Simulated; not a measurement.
# MgCdTe2 (ordered alloy on wurtzite lattice): Wannier runs under varied settings

Aim: run 4 Wannier inputs for MgCdTe2 (ordered alloy on wurtzite lattice) as typed, and read from each log whether it ends well.

Method: plane waves, PAW; the settings change from run to run, as each input shows.

## (1) The starting structure

It takes space group P3m1 (No. 156, trigonal). Conventional cell: a = 4.607 Å, b = 4.607 Å, c = 7.519 Å, α = 90.00°, β = 90.00°, γ = 120.00°. Mg (site symmetry 3m) has 4 Te at 2.80 to 2.81 Å in its first shell of neighbours. Cd (site symmetry 3m) is surrounded by 4 Te at 2.84 Å. Te (site symmetry 3m) has 1 Mg at 2.81 Å and 3 Cd at 2.84 Å in its first shell of neighbours. Te (site symmetry 3m) has 3 Mg at 2.80 Å and 1 Cd at 2.84 Å in its first shell of neighbours.

Structure file:

```
CELL_PARAMETERS angstrom
4.60695 0.00000 0.00000
-2.30348 3.98974 0.00000
0.00000 0.00000 7.51898
ATOMIC_POSITIONS crystal
Mg 0.33333 0.66667 0.99734
Cd 0.66667 0.33333 0.50199
Te 0.33333 0.66667 0.37075
Te 0.66667 0.33333 0.87991
```

Cell and atoms come from an earlier r2SCAN relaxation. No run includes spin-orbit coupling, which matters for Te.

## (2) Input 1

input.yaml

```yaml
crystal:
  lattice:
    - [4.6069516797, 0.0, 0.0]
    - [-2.3034758399, 3.9897371886, 0.0]
    - [0.0, 0.0, 7.5189831033]
  atoms:
    - { symbol: Mg, position: [0.3333333333, 0.6666666667, -0.0026559871] }
    - { symbol: Cd, position: [0.6666666667, 0.3333333333, 0.5019940827] }
    - { symbol: Te, position: [0.3333333333, 0.6666666667, 0.370750134] }
    - { symbol: Te, position: [0.6666666667, 0.3333333333, 0.8799117705] }
kpoints:
  mp_grid: { grid: [6, 6, 4] }
  band_path:
    path:
      - [[0.0, 0.0, 0.0], [0.5, 1.430226011838e-17, -3.983960043031e-18], [0.3333333333333, 0.3333333333333, -2.655973362021e-18], [0.0, 0.0, 0.0], [-6.651906641352e-35, 2.182636058524e-36, 0.5], [0.5, 1.467618967066e-17, 0.5], [0.3333333333333, 0.3333333333333, 0.5], [-6.651906641352e-35, 2.182636058524e-36, 0.5]]
      - [[0.5, 1.467618967066e-17, 0.5], [0.5, 1.430226011838e-17, -3.983960043031e-18]]
      - [[0.3333333333333, 0.3333333333333, 0.5], [0.3333333333333, 0.3333333333333, -2.655973362021e-18]]
    npoints: 10
hamiltonian:
  xc: pbe
scf:
  occupations: { method: fixed }
  n_extra_bands: 16
output:
  forces: false
  stress: false
  eigenvalues: true
  wannier:
    kmesh: [1, 1, 1]
    projections:
      - { species: Te, l: s, shell: 5 }
      - { species: Te, l: p, shell: 5 }
      - { species: Cd, l: s, shell: 5 }
      - { species: Cd, l: p, shell: 5 }
      - { species: Mg, l: s, shell: 3 }
      - { species: Mg, l: p, shell: 3 }
    minimise: true
    write_hr: true
    conv_tol: 1.0e-08
    max_iter: 1000
    disentanglement: { window: [-20.25, 23.07], frozen_window: [-2.25, 8.57] }
  write_density: true
  write_potential: true
  elf: true
  volumetric_format: npy
```

The run is started by

```console
dft run input.yaml --threads 4 --pin off --max-ram 3686MiB --backend cpu --events-out ev --progress --plain --runs-dir out
```

Standard output (excerpt; [...] marks lines left out):

```text
Warning: RAYON_NUM_THREADS=4 ignored (pool sized by the plan → 4); use --threads N
Mg: the file doesn't list 3p, so it is added from the neutral free atom; the dataset's partial waves leave at most 1.8e-2 of an orbital's norm unspanned inside its sphere
Cd: the file doesn't list 5p, so it is added from the neutral free atom; the dataset's partial waves leave at most 1.3e-2 of an orbital's norm unspanned inside its sphere
scf.n_extra_bands = 16 over 31 filled bands (N_el = 62.0): the run solves 47 bands
[...]
Pseudopotentials: kind: paw
Pseudopotential: Mg, paw, valence charge 10, recommended cutoff 420 eV (normal), Mg.paw
Pseudopotential: Cd, paw, valence charge 20, recommended cutoff 420 eV (normal), Cd.paw
Pseudopotential: Te, paw, valence charge 16, recommended cutoff 420 eV (normal), Te.paw
Functional definition: PBE
[...]
Crystal: 4 atoms, lattice volume = 138.203 Å³
Basis set: ecut = 420 eV, 2731 PW (Γ)
Bands: 47, of which v1, the nominal top of the filled ones, is band 31 counted from 1 (30 counted from 0)
Symmetry: 6 space group operations
Space group: P3m1 (ITA 156), of the structure as read, at distance tolerance 5.2e-5 Å
k-points: 24 of 144 (time reversal used)
[...]
SCF iter   1: F=—  HF=-24140.836136 eV  |F-HF|=—  |Δ(HF+E_count)|=         —  Δρ=1.13e-3  dr2=5.51e-3  ethr=1.77e-3  ⟨swp⟩=5.0  Hψ=3733  notcnv=0  defer=336
[...]
SCF iter   7: F=-24140.834822 eV  HF=-24140.834822 eV  |F-HF|=4.52e-8  |Δ(HF+E_count)|=   3.41e-7  Δρ=2.81e-6  dr2=1.82e-8  ethr=1.61e-10  ⟨swp⟩=15.0  Hψ=6964  notcnv=0
[...]
NSCF: frozen V_eff on 93 k-points
NSCF: frozen V_eff on 1 k-points
NSCF: frozen V_eff on 1 k-points
SCF converged after 7 iterations
Free energy (F): -24140.834822 eV
[...]
E sigma→0 (E₀):  -24140.834822 eV
Fermi energy:    5.747050 eV
[...]
--- Band table (eV; the first three rows and the last of 24) ---
[...]
Wannier search: line search 1 of at most 1000: gauge-dependent spread (as the search counts it) 17.3228567 Å², largest recent change 1.0e0 Å² and fall left 2.9e0 Å² against conv_tol 1.0e-8 Å², 0 stops escaped
WARN: <dir> 24 periodic images of 12 elements of H(R) lie 4.88e-4 to 1.95e-3 Å beyond their element's nearest image, near the 9.77e-4 Å window within which an element is shared among its images; whether they share it moves the interpolated H(k) by 5.5e-1 eV (Frobenius norm, root mean [...]
```

Wall time 6 s (4 threads of Intel Xeon 6975P-C (Granite Rapids), shared host); peak memory 0.72 GiB.

The windows are typed on the program's own energy scale, on which the last band filled by count tops at 5.75 eV.

The head of wannier.spreads.toml:

```toml
omega_i_ang2 = 11.663836408763675
omega_d_ang2 = 0.02562314165664675
omega_od_ang2 = 2.123565304800845
omega_total_ang2 = 13.813024855221167
least_projectability = 1.7406460168503375e-5
b_vectors_match_mmn = true
n_iter = 82
converged = true
rejected_fitted_steps = 3
dis_converged = true
dis_n_iter = 25
dis_n_moved = 0
```

The functions (centres in Å, on-site energies from the top of the filled bands):

| n | x | y | z | spread (Å²) | on-site (eV) | nearest atoms | distance (Å) |
| --- | --- | --- | --- | --- | --- | --- | --- |
| 1 | 0.620 | 2.302 | 3.005 | 0.975 | -2.590 | Te3 | 0.75 |
| 2 | 1.646 | 1.709 | 6.508 | 0.955 | -2.625 | Te4 | 0.77 |
| 3 | 0.000 | 2.660 | 1.912 | 1.002 | -3.822 | Te3 | 0.88 |
| 4 | -0.620 | 2.302 | 3.005 | 0.975 | -2.590 | Te3 | 0.75 |
| 5 | 0.000 | 5.320 | 2.658 | 1.107 | 2.401 | Cd2 | 1.12 |
| 6 | 2.303 | 1.330 | 7.435 | 0.940 | -2.682 | Te4 | 0.82 |
| 7 | 2.960 | 1.709 | 6.508 | 0.955 | -2.625 | Te4 | 0.77 |
| 8 | 2.303 | 0.571 | 6.508 | 0.955 | -2.625 | Te4 | 0.77 |
| 9 | 2.303 | 1.330 | 3.776 | 0.452 | -7.545 | Cd2 | 0.00 |
| 10 | 2.303 | 1.330 | 4.621 | 1.085 | 0.955 | Cd2 | 0.85 |
| 11 | 2.304 | 1.330 | 3.776 | 0.452 | -7.545 | Cd2 | 0.00 |
| 12 | 2.302 | 1.331 | 3.782 | 0.490 | -7.663 | Cd2 | 0.01 |
| 13 | 0.000 | 2.660 | -0.654 | 1.552 | 2.171 | Mg1 | 0.63 |
| 14 | 0.000 | 5.319 | 3.776 | 0.452 | -7.545 | Cd2 | 0.00 |
| 15 | 0.002 | 5.318 | -3.737 | 0.490 | -7.663 | Cd2 | 0.01 |
| 16 | 0.000 | 3.376 | 3.005 | 0.975 | -2.590 | Te3 | 0.75 |

Along the path each interpolated band stays within 0.17, 0.16, 0.07, 0.05, 0.08, 0.02, 0.55, 0.81, 0.66, 0.71, 0.79, 1.11 and so on, 1.58 at most for the rest, eV of the nearest computed level, from the lowest band up; bands outside the frozen window needn't match, and between the mesh's points a coarse mesh lets the others stray too.

Misses of an eV or more mean that the model does not follow those bands.

The least projectability is 0.00: some state is hardly reached by the trial orbitals.

Diagnosis: The run ends without an error, but its result can't be used. The Wannier mesh is a single point. Cure: use at least a few divisions an axis.

## (3) Input 2

Changes to input.yaml since step 2:

```diff
@@ -22,3 +22,3 @@
   occupations: { method: fixed }
-  n_extra_bands: 16
+  n_extra_bands: 11
 output:
@@ -28,10 +28,4 @@
   wannier:
-    kmesh: [1, 1, 1]
-    projections:
-      - { species: Te, l: s, shell: 5 }
-      - { species: Te, l: p, shell: 5 }
-      - { species: Cd, l: s, shell: 5 }
-      - { species: Cd, l: p, shell: 5 }
-      - { species: Mg, l: s, shell: 3 }
-      - { species: Mg, l: p, shell: 3 }
+    kmesh: [5, 5, 5]
+    projections: [{ species: Cd, l: d, shell: 4 }, { species: Te, l: p, shell: 5 }]
     minimise: true
@@ -40,3 +34,3 @@
     max_iter: 1000
-    disentanglement: { window: [-20.25, 23.07], frozen_window: [-2.25, 8.57] }
+    disentanglement: { window: [-4.25, 16.07], frozen_window: [-0.25, 8.07] }
   write_density: true
```

The run is started by

```console
dft run input.yaml --threads 4 --pin off --max-ram 3686MiB --backend cpu --events-out ev --progress --plain --runs-dir out
```

Standard output (excerpt; [...] marks lines left out):

```text
Warning: RAYON_NUM_THREADS=4 ignored (pool sized by the plan → 4); use --threads N
scf.n_extra_bands = 11 over 31 filled bands (N_el = 62.0): the run solves 42 bands
[...]
[... 5 set-up lines as earlier in the session ...]
[...]
Crystal: 4 atoms, lattice volume = 138.203 Å³
Basis set: ecut = 420 eV, 2731 PW (Γ)
Bands: 42, of which v1, the nominal top of the filled ones, is band 31 counted from 1 (30 counted from 0)
[... 2 set-up lines as earlier in the session ...]
k-points: 24 of 144 (time reversal used)
[...]
SCF iter   1: F=—  HF=-24140.835966 eV  |F-HF|=—  |Δ(HF+E_count)|=         —  Δρ=1.14e-3  dr2=5.53e-3  ethr=1.77e-3  ⟨swp⟩=5.0  Hψ=3368  notcnv=0  defer=213
[...]
NSCF: frozen V_eff on 21 k-points
the Wannier pass solved 21 of the 125 points of its mesh, and has the states at the others by symmetry: states obtained by the crystal's operations at points that were solved too leave a residual of 5.92e-13 eV (read by the count's bands and the next), within 5.56e-6 eV
SCF converged after 7 iterations
Free energy (F): -24140.834822 eV
[...]
E sigma→0 (E₀):  -24140.834822 eV
Fermi energy:    5.747051 eV
[...]
--- Band table (eV; the first three rows and the last of 24) ---
[...]
Wannier search: line search 1 of at most 1000: gauge-dependent spread (as the search counts it) 1.3308210 Å², largest recent change 3.3e0 Å² and fall left 3.3e-2 Å² against conv_tol 1.0e-8 Å², 0 stops escaped
WARN: <dir> by an estimate from the overlaps, the levels of the selected subspace lie 0.133 eV from the frozen bands on average, midway between mesh points. Up to 0.02 eV counts as a good interpolation. More projections, another frozen window or a finer output.wannier.kmesh can bring them closer
WARN: <dir> 36 periodic images of 36 elements of H(R) lie 4.88e-4 to 1.95e-3 Å beyond their element's nearest image, near the 9.77e-4 Å window within which an element is shared among its images; whether they share it moves the interpolated H(k) by 1.1e-2 eV (Frobenius norm, root mean [...]
```

Wall time 14 s (4 threads of Intel Xeon 6975P-C (Granite Rapids), shared host); peak memory 0.73 GiB.

The windows are typed on the program's own energy scale, on which the last band filled by count tops at 5.75 eV.

The head of wannier.spreads.toml:

```toml
omega_i_ang2 = 25.144330145246997
omega_d_ang2 = 0.05318012425690297
omega_od_ang2 = 1.1425093277709657
omega_total_ang2 = 26.340019597274864
least_projectability = 0.00012469601957841903
b_vectors_match_mmn = true
n_iter = 90
converged = true
rejected_fitted_steps = 1
dis_converged = true
dis_n_iter = 4960
dis_n_moved = 0
dis_level_miss = 0.13265856530813824
```

The functions (centres in Å, on-site energies from the top of the filled bands):

| n | x | y | z | spread (Å²) | on-site (eV) | nearest atoms | distance (Å) |
| --- | --- | --- | --- | --- | --- | --- | --- |
| 1 | 2.305 | 1.329 | 3.804 | 4.818 | -0.539 | Cd2 | 0.03 |
| 2 | 2.292 | 1.336 | 3.812 | 0.724 | -7.484 | Cd2 | 0.04 |
| 3 | 2.314 | 1.324 | 3.811 | 0.723 | -7.487 | Cd2 | 0.04 |
| 4 | 2.316 | 1.353 | 3.756 | 0.785 | -7.426 | Cd2 | 0.03 |
| 5 | 2.290 | 1.307 | 3.756 | 0.785 | -7.426 | Cd2 | 0.03 |
| 6 | 0.003 | 2.658 | 2.489 | 3.132 | -1.832 | Te3 | 0.30 |
| 7 | -0.057 | 2.568 | 2.815 | 3.110 | -1.906 | Te3 | 0.11 |
| 8 | 0.051 | 2.756 | 2.815 | 3.110 | -1.906 | Te3 | 0.11 |
| 9 | 2.499 | 1.443 | 6.709 | 3.051 | -1.732 | Te4 | 0.24 |
| 10 | 2.108 | 1.443 | 6.709 | 3.050 | -1.732 | Te4 | 0.24 |
| 11 | 2.304 | 1.104 | 6.709 | 3.051 | -1.732 | Te4 | 0.24 |

Along the path each interpolated band stays within 0.09, 0.09, 0.05, 0.16, 0.04, 0.05, 0.06, 0.09, 0.07, 0.05, 1.81 eV of the nearest computed level, from the lowest band up; bands outside the frozen window needn't match, and between the mesh's points a coarse mesh lets the others stray too.

Misses of an eV or more mean that the model does not follow those bands.

The least projectability is 0.00: some state is hardly reached by the trial orbitals.

(Part 1 of 2 ends here.)
